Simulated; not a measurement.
Level of theory: DFT PBE, scalar-relativistic, plane waves, PAW. Several structures of Al2Pt from a search were relaxed, and the powder pattern of one of them was computed from 10° to 70° in 2θ (λ = 1.5406 Å).

Cu Kα1 powder pattern (kinematic, no thermal factors).
| 2θ (°) | relative intensity |
| --- | --- |
| 22.48 | 46 |
| 28.46 | 100 |
| 37.22 | 56 |
| 43.35 | 73 |
| 43.92 | 33 |
| 45.89 | 7 |
| 53.66 | 20 |
| 58.90 | 14 |
| 60.51 | 12 |
| 61.85 | 24 |
| 64.97 | 11 |

Question: Which structure gives it?
A.

```cif
data_structure
_symmetry_space_group_name_H-M 'Fm-3m'
_symmetry_Int_Tables_number 225
_cell_length_a 5.9462
_cell_length_b 5.9462
_cell_length_c 5.9462
_cell_angle_alpha 90.000
_cell_angle_beta 90.000
_cell_angle_gamma 90.000
_cell_volume 210.24
loop_
_atom_site_label
_atom_site_type_symbol
_atom_site_symmetry_multiplicity
_atom_site_Wyckoff_symbol
_atom_site_fract_x
_atom_site_fract_y
_atom_site_fract_z
_atom_site_occupancy
Al1 Al 8 c 0.25000 0.75000 0.75000 1
Pt1 Pt 4 a 0.00000 0.00000 0.00000 1
```

B.

```cif
data_structure
_symmetry_space_group_name_H-M 'I4/mmm'
_symmetry_Int_Tables_number 139
_cell_length_a 3.4133
_cell_length_b 3.4133
_cell_length_c 7.9031
_cell_angle_alpha 90.000
_cell_angle_beta 90.000
_cell_angle_gamma 90.000
_cell_volume 92.08
loop_
_atom_site_label
_atom_site_type_symbol
_atom_site_symmetry_multiplicity
_atom_site_Wyckoff_symbol
_atom_site_fract_x
_atom_site_fract_y
_atom_site_fract_z
_atom_site_occupancy
Al1 Al 4 e 0.50000 0.50000 0.16237 1
Pt1 Pt 2 a 0.00000 0.00000 0.00000 1
```

C.

```cif
data_structure
_symmetry_space_group_name_H-M 'I4/mcm'
_symmetry_Int_Tables_number 140
_cell_length_a 6.0771
_cell_length_b 6.0771
_cell_length_c 5.3419
_cell_angle_alpha 90.000
_cell_angle_beta 90.000
_cell_angle_gamma 90.000
_cell_volume 197.28
loop_
_atom_site_label
_atom_site_type_symbol
_atom_site_symmetry_multiplicity
_atom_site_Wyckoff_symbol
_atom_site_fract_x
_atom_site_fract_y
_atom_site_fract_z
_atom_site_occupancy
Al1 Al 8 h 0.15996 0.65996 0.00000 1
Pt1 Pt 4 a 0.00000 0.00000 0.25000 1
```

Answer: B. Its strongest line, at 2θ = 28.46°, has d = λ/(2 sin θ) = 3.134 Å and is the (1 0 1) reflection of the conventional I4/mmm cell with a = 3.413 Å, c = 7.903 Å. The others have their strongest lines at 20.7° (I4/mcm); 25.9° (Fm-3m). In energy it lies 172 meV/atom above the lowest of those shown.

These are computed cells and needn't be stable.

Run times: 3 of the runs behind this (PBE cell relaxation; inputs of 3 to 6 atoms) took 3.5 to 15 s of wall time each, on one thread of AMD EPYC 9R45 (Zen 5). Launch command: `dft run input.yaml --threads 1 --pin off --max-ram 2560MiB --backend cpu --events-out ev --progress --plain --runs-dir out`. The hosts were shared, and the program was a development build.
